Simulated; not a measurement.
A run on SnS (zincblende) left the output below. The starting cell comes from a relaxation with PBE.

The cell given to it:
```
CELL_PARAMETERS angstrom
0.00000 3.26313 3.26313
3.26313 0.00000 3.26313
3.26313 3.26313 0.00000
ATOMIC_POSITIONS crystal
Sn 0.00000 0.00000 0.00000
S 0.25000 0.25000 0.25000
```

The output, standing remarks left out:
```
Pseudopotential: Sn, paw, valence charge 14, recommended cutoff 420 eV (normal)
Pseudopotential: S, paw, valence charge 6, recommended cutoff 420 eV (normal)
Functional definition: SPW92
Crystal: 2 atoms, lattice volume = 69.492 Å³
Basis set: ecut = 420 eV, 1363 PW (Γ)
Bands: 14, of which v1, the nominal top of the filled ones, is band 10 counted from 1 (9 counted from 0)
Symmetry: 24 space group operations
Space group: F-43m (ITA 216)
k-points: 16 of 216 (time reversal used)
preconditioner: auto → none  [σ=0.020 eV  ℏωp=14.1 eV]
SCF 1 converged in 6 iterations: F = -6749.160209 eV  dr2 = 4.18e-8
relax step 1: F+E_penalty+E_count = -6749.16020899 eV  P = -2.808 GPa  Ω = 69.492 Å³
SCF 2 converged in 5 iterations: F = -6749.210425 eV  dr2 = 4.24e-8
relax step 2: F+E_penalty+E_count = -6749.21042455 eV  P = +0.752 GPa  Ω = 62.745 Å³
SCF 3 converged in 4 iterations: F = -6749.212779 eV  dr2 = 5.33e-8
relax step 3: F+E_penalty+E_count = -6749.21277887 eV  P = -0.127 GPa  Ω = 64.058 Å³
SCF 4 converged in 3 iterations: F = -6749.212879 eV  dr2 = 2.32e-8
relax step 4: F+E_penalty+E_count = -6749.21287882 eV  P = -0.004 GPa  Ω = 63.865 Å³
SCF 5 converged in 5 iterations: F = -6749.212336 eV  dr2 = 1.68e-12
relax step 5: F+E_penalty+E_count = -6749.21233568 eV  P = -0.006 GPa  Ω = 63.865 Å³  (SCF on a basis re-selected at this cell)
Free energy (F): -6749.212336 eV
Internal energy: -6749.211053 eV  (E = F + TS)
E sigma→0 (E₀):  -6749.211695 eV
Entropy (-TS):   -0.001282 eV (-0.641 meV/atom)
Fermi energy:    5.392336 eV
--- Per-component energies (eV) ---
  E_band       = -163.121565
  E_kinetic    = 292.186798
  E_local      = -1380.505226
  E_nonlocal   = 1.309993
  E_hartree    = 731.686839
  E_xc         = -475.325685
  E_vxc        = -185.937812
  E_paw        = -4559.300880
  E_vpaw       = -353.549015
  E_ewald      = -1359.840990
  E_core_change = 0.578096
  E_smearing   = -0.001282
--- Stress (GPa, compression-positive) ---
       -0.006266       0.000000       0.000000
        0.000000      -0.006266       0.000000
        0.000000       0.000000      -0.006266
  P = ⅓ Tr σ = -0.0063 GPa (-0.063 kbar)
--- Relaxed structure (4 steps of the walk, 4 accepted, 1 SCFs on fresh bases) ---
  F+E_penalty+E_count = -6749.21233568 eV
  cell:  # Å, volume = 63.8647 Å³
    - [0.000000, 3.172563, 3.172563]
    - [3.172563, 0.000000, 3.172563]
    - [3.172563, 3.172563, 0.000000]
  atoms:
    - { symbol: Sn, position: [0.000000, 0.000000, 0.000000] }
    - { symbol: S, position: [0.250000, 0.250000, 0.250000] }
```

Q: What input produced it? Give the YAML.

A:
```yaml
crystal:
  # lattice and atoms as above
kpoints:
  mp_grid: { grid: [6, 6, 6] }
hamiltonian:
  xc: lda
scf:
  occupations: { method: fermi_dirac, width: 0.02 }
relax:
  f_tol: 0.005
  cell: {}
```
The relax steps with a changing cell volume need the relax block with cell. Keys that only write grids to files are left aside. Not every key shows in the log; this is the file that was used, less any keys that only write grids.

Command: `dft run input.yaml --threads 2 --pin off --max-ram 2211MiB --backend cpu --events-out ev --progress --plain --runs-dir out`. Wall time 3.4 s on 2 threads of Arm Neoverse V2, with other jobs on the host; peak host memory 0.33 GiB.

The calculation is spin-unpolarised, and the structure need not be a phase that has been made.

Where bands overlap, v1 and c1 are numbered by the electron count and aren't everywhere filled or empty.
